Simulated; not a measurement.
Zr started on a Si site and a Si vacancy, 4.43 Å apart on the ideal sites in α-quartz SiO2, 71 atoms, charge 0

All numbers come from an electronic-structure code (PAW, plane waves, no spin–orbit coupling) at the single k point (¼, ¼, ¼) without its symmetry partners. The atoms were relaxed with PBEsol in a fixed cell; other functionals are single points on those atoms unless said otherwise. The valence top and gap of the host come from its small cell on a dense mesh, with the band extrema sought between the mesh points, lined up by the mean potential, PBEsol gap 5.72 eV, HSE06 gap 7.67 eV.

Relaxed structure:

```
Si Zr O
1.0
     9.90164    0.00000    0.00000
    -4.95082    8.57507    0.00000
     0.00000    0.00000   10.88588
Si Zr O
22 1 48
Direct
  0.22917 0.00698 0.16924
  0.21613 0.97151 0.68030
  0.24908 0.51183 0.16589
  0.24460 0.52640 0.67654
  0.74746 0.01939 0.16868
  0.73830 0.98376 0.66800
  0.74690 0.50176 0.15098
  0.01178 0.25886 0.34136
  0.00502 0.23964 0.82360
  0.00313 0.73193 0.32836
  0.98145 0.71168 0.83744
  0.51649 0.23453 0.31499
  0.47305 0.20516 0.82134
  0.50949 0.74950 0.33592
  0.49587 0.75421 0.84701
  0.26801 0.27232 0.99859
  0.25800 0.77066 0.00187
  0.26620 0.77198 0.49853
  0.76409 0.27094 0.98053
  0.75998 0.25460 0.49653
  0.76376 0.77139 0.00573
  0.75853 0.73279 0.50381
  0.31134 0.28953 0.53234
  0.21299 0.14897 0.11212
  0.18690 0.11346 0.64658
  0.21446 0.64235 0.10900
  0.19980 0.64521 0.61008
  0.71779 0.14442 0.09231
  0.71912 0.10415 0.58023
  0.70707 0.63452 0.10825
  0.69083 0.57532 0.59484
  0.36863 0.07124 0.27003
  0.33705 0.02264 0.79717
  0.38272 0.58961 0.27035
  0.34533 0.59420 0.80147
  0.87428 0.09979 0.27808
  0.87184 0.07379 0.77007
  0.87943 0.57287 0.25785
  0.82947 0.54406 0.79131
  0.46823 0.32359 0.41218
  0.41824 0.28764 0.92498
  0.43132 0.80093 0.44451
  0.43144 0.82598 0.94960
  0.93359 0.32784 0.43887
  0.92536 0.30512 0.91760
  0.92061 0.76653 0.44304
  0.91808 0.78933 0.93752
  0.13648 0.23099 0.41480
  0.12799 0.21105 0.89958
  0.14373 0.71197 0.38434
  0.12059 0.69288 0.89894
  0.63986 0.19595 0.38149
  0.62664 0.20829 0.87712
  0.63766 0.71175 0.39555
  0.62605 0.72090 0.90563
  0.08940 0.38096 0.22846
  0.08740 0.36398 0.71206
  0.06815 0.87929 0.23491
  0.05032 0.82147 0.71777
  0.59092 0.34881 0.19773
  0.48664 0.27886 0.68089
  0.58715 0.88726 0.23354
  0.57077 0.87376 0.73240
  0.30728 0.43872 0.05779
  0.34989 0.49397 0.58137
  0.26865 0.92622 0.05738
  0.28721 0.93244 0.55805
  0.80468 0.44129 0.03415
  0.73960 0.37847 0.59103
  0.80666 0.93497 0.07096
  0.78990 0.87848 0.58930
```

Chemical potentials μ are those of reference phases of the elements at zero temperature by the same functional (the usual solids, diamond for C, grey Sn, and the molecules H2, N2, O2, F2, Cl2, Br2 and S8).

| functional | E(defect) − E(host) − Σ nμ + q·E_VBM (eV) | monopole (eV) | alignment (eV) | formation energy at E_F = VBM (eV) | moment (μB) | wall time, shared host |
| --- | --- | --- | --- | --- | --- | --- |
| PBEsol | 15.85 | 0.00 | 0.00 | 15.85 | 4.0 | 17 s on NVIDIA GB200 (relaxation) |
| HSE06 | 16.67 | 0.00 | 0.00 | 16.67 | 4.0 | 40 s on NVIDIA GB200 |

HSE06 one-electron levels near the gap (the ten most localised at most), from the host's valence top:

```csv
level (eV),spin,filling,atoms sharing it,element of the atom with most weight
0.01,up,1.00,11.0,O
0.03,down,1.00,11.6,O
0.07,down,1.00,7.0,O
0.13,up,1.00,5.8,O
0.16,down,1.00,8.3,O
0.29,down,1.00,5.8,O
2.53,down,0.00,3.0,O
2.96,down,0.00,3.3,O
3.57,down,0.00,2.5,O
4.12,down,0.00,3.7,O
```

PBEsol tends to spread a hole over several anions where a hybrid would trap it on one, and single points on PBEsol atoms lack that distortion.

All elements are taken at their own reference at once; growth conditions shift these energies, within the limits that competing phases set.

One k point and a cell of this size can leave errors of several tenths of an eV in such numbers.
